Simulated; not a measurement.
Input

```yaml
crystal:
  lattice:
    - [3.9394018635, -2.1481380379, 0.0]
    - [3.9394018635, 2.1481380379, 0.0]
    - [0.0, 0.0, 8.3409083081]
  atoms:
    - { symbol: Cl, position: [0.8863233309, 0.1136766691, 0.1064141082] }
    - { symbol: Cl, position: [0.6136766691, 0.3863233309, 0.6064141082] }
    - { symbol: Cl, position: [0.1136766691, 0.8863233309, 0.8935858918] }
    - { symbol: Cl, position: [0.3863233309, 0.6136766691, 0.3935858918] }
hamiltonian:
  xc: pbe
  pseudopotentials:
    kind: paw
    paw:
      Cl: "pseudopotentials/Cl.paw"
basis:
  ecutwfc: 420
  fft_grid_basis: typed
kpoints:
  mp_grid: { grid: [8, 8, 4], shift: [0, 0, 0] }
magnetization:
  spin_polarized: false
scf:
  occupations: { method: fermi_dirac, width: 0.05 }
```

Output

```
Engine: dft, x86_64-unknown-linux-gnu
Pseudopotentials: kind: paw
Pseudopotential: Cl, paw, valence charge 7, recommended cutoff 420 eV (normal) 
Functional definition: PBE
  parameter kappa = 0.804
  parameter beta = 0.06672455060314922
  exchange = pbe_x(kappa = kappa, mu = beta*pi^2/3)
  correlation = pbe_c(beta = beta)
Crystal: 4 atoms, lattice volume = 141.168 Å³
Basis set: ecut = 420 eV, 2761 PW (Γ)
Bands: 18, of which v1, the nominal top of the filled ones, is band 14 counted from 1 (13 counted from 0)
Symmetry: 8 space group operations
Space group: Cmce (ITA 64), of the structure as read, at distance tolerance 5.2e-5 Å
k-points: 63 of 256
Non-local potential: Cl, projectors of the file, l = 0: 2, l = 1: 2, l = 2: 2
PAW form: soft (Blöchl's): semilocal exchange-correlation on the pseudo side does not see the compensation charge
PAW one-centre angular grid: Cl, 110 points (default); XC on 64 Gauss nodes
Initial density: superposition of atomic densities (neutral atoms: chi_scale 0, normalization atom), corrected by the library's trained network
Initial wavefunctions: pseudopotential atomic-orbital guess
Functional: x = pbe(κ = 0.804, μ = 0.2195149727645171), c = pbe(β = 0.06672455060314922)
SCF iter   1: F=—  HF=-4317.991399 eV  |F-HF|=—  |Δ(HF+E_count)|=         —  Δρ=1.26e-3  dr2=1.27e-3  ethr=1.77e-3  ⟨swp⟩=6.6  Hψ=6514  notcnv=0
SCF iter   2: F=—  HF=-4317.992070 eV  |F-HF|=—  |Δ(HF+E_count)|=   6.70e-4  Δρ=6.92e-4  dr2=3.54e-4  ethr=4.52e-6  ⟨swp⟩=2.2  Hψ=2509  notcnv=0
SCF iter   3: F=—  HF=-4317.992094 eV  |F-HF|=—  |Δ(HF+E_count)|=   2.38e-5  Δρ=1.46e-4  dr2=2.74e-5  ethr=1.27e-6  ⟨swp⟩=2.0  Hψ=2012  notcnv=0
SCF iter   4: F=—  HF=-4317.992094 eV  |F-HF|=—  |Δ(HF+E_count)|=   6.49e-7  Δρ=4.92e-5  dr2=2.76e-6  ethr=9.77e-8  ⟨swp⟩=3.0  Hψ=2392  notcnv=0
SCF iter   5: F=—  HF=-4317.992096 eV  |F-HF|=—  |Δ(HF+E_count)|=   2.05e-6  Δρ=1.07e-5  dr2=2.00e-7  ethr=9.86e-9  ⟨swp⟩=2.8  Hψ=2129  notcnv=0
SCF iter   6: F=-4317.992096 eV  HF=-4317.992096 eV  |F-HF|=7.06e-9  |Δ(HF+E_count)|=   1.29e-7  Δρ=1.98e-6  dr2=5.86e-9  ethr=3.57e-10  ⟨swp⟩=2.0  Hψ=2268  notcnv=0
SCF 1 converged in 6 iterations: F = -4317.992096 eV  dr2 = 5.86e-9
SCF converged after 6 iterations
Free energy (F): -4317.992096 eV
Harris-Foulkes:  -4317.992096 eV  (|F-HF|=7.06e-9)
Internal energy: -4317.992096 eV  (E = F + TS)
E sigma→0 (E₀):  -4317.992096 eV
Fermi energy:    0.223959 eV
--- Per-component energies (eV) ---
  E_band       = -186.818267
  E_kinetic    = 637.724739
  E_local      = -1325.455371  (includes V_loc(G=0)·N_el)
  E_nonlocal   = 114.609225
  E_hartree    = 427.264982
  E_xc         = -424.153624
  E_vxc        = -482.108227  (∫ρ·V_xc dr)
  E_paw        = -2635.791881  (= ΣΔE_a)
  E_vpaw       = 13.880688  (= ΣTr[D̂ρ^β])
  E_aug_tail   = 0.000369  (compensation charges beyond the density's cutoff)
  E_ewald      = -1112.190535
  E_smearing   = -0.000000  (= −TS)
  E_closure    = -0.000000  (closes the sum)
  Σ components = -4317.992096   (vs F -4317.992096, Δ=0.00e0)
```

Launched by

```sh
dft run input.yaml --threads 1 --pin off --max-ram 3584MiB --backend cpu --events-out ev --progress --plain --runs-dir out
```

On 1 thread of Intel(R) Xeon(R) Platinum 8259CL CPU @ 2.50GHz (Skylake/Cascade Lake) (shared host) this took about 9.7 s of wall time and 8.6 s of CPU time.
